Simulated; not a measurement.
Computed with DFT PBE, scalar-relativistic, plane waves, PAW. Settings: cutoff 420 eV, Γ-centred meshes spaced at most about 0.3 Å⁻¹, and about 0.25 Å⁻¹ or finer for metals (2π included), Gaussian smearing. No spin polarisation.

Temperature and zero-point effects are left out.

Compare these two cells of NbTe₂Mo₃, each relaxed at this level.

A.

```
Nb Te Mo
1.0
     3.33127    0.00000    0.00000
     0.00000    3.33127    0.00000
     0.00000    0.00000   11.26942
Nb Te Mo
1 2 3
Direct
  0.50000 0.50000 0.30126
  0.50000 0.50000 0.84034
  0.00000 0.00000 0.15540
  0.00000 0.00000 0.43515
  0.50000 0.50000 0.56770
  0.00000 0.00000 0.70016
```

B.

```
Nb Te Mo
1.0
     3.31192    0.00000    0.00000
     0.00000    3.31192    0.00000
     0.00000    0.00000   11.44742
Nb Te Mo
1 2 3
Cartesian
  0.0000 0.0000 4.9482
  1.6560 1.6560 9.6170
  0.0000 0.0000 1.8302
  1.6560 1.6560 6.5364
  1.6560 1.6560 3.4231
  0.0000 0.0000 7.9873
```

Problem. Which arrangement of the elements on these sites is preferred, and by what margin?

Solution. B is lower, by 10 meV/atom. The two share one framework of sites and differ in which element sits where. A has space group P4mm (No. 99), 20.8 Å³/atom and no gap on its mesh; B has space group P4mm (No. 99), 20.9 Å³/atom and no gap. Counting Te atoms around Mo and Nb (those within 1.25 times the shortest such distance or 1.15 times the sum of covalent radii, 1.27 where that leaves under three; a slash parts the counts of unlike sites), A has Nb 4, Mo 1/4 and B has Nb 1, Mo 1/4. In A, Nb has 4 Mo at 2.80 Å, 4 Te at 2.87 Å, 1 Mo at 3.00 Å and 4 Nb at 3.33 Å; Te on its first site has 4 Mo at 2.84 Å, 1 Mo at 3.07 Å and 4 Te at 3.33 Å; around Mo on its first site lie 4 Mo at 2.79 Å, 4 Nb at 2.80 Å, 1 Mo at 2.99 Å, 1 Te at 3.15 Å and 4 Mo at 3.33 Å; 3 more sites not described. In B, Nb is surrounded by 8 Mo at 2.79–2.83 Å, 1 Mo at 3.04 Å, 1 Te at 3.12 Å and 4 Nb at 3.31 Å; Te on its first site is surrounded by 4 Mo at 2.85 Å, 1 Mo at 3.08 Å and 4 Te at 3.31 Å; Mo on its first site is surrounded by 4 Mo at 2.75 Å, 4 Nb at 2.83 Å, 1 Te at 3.08 Å, 1 Mo at 3.11 Å and 4 Mo at 3.31 Å; 3 more sites not described. Both come from invented guesses.

The k mesh leaves some 4 meV/atom of noise in the energy of each metallic cell. Spin–orbit coupling, which can matter for Te, is left out.
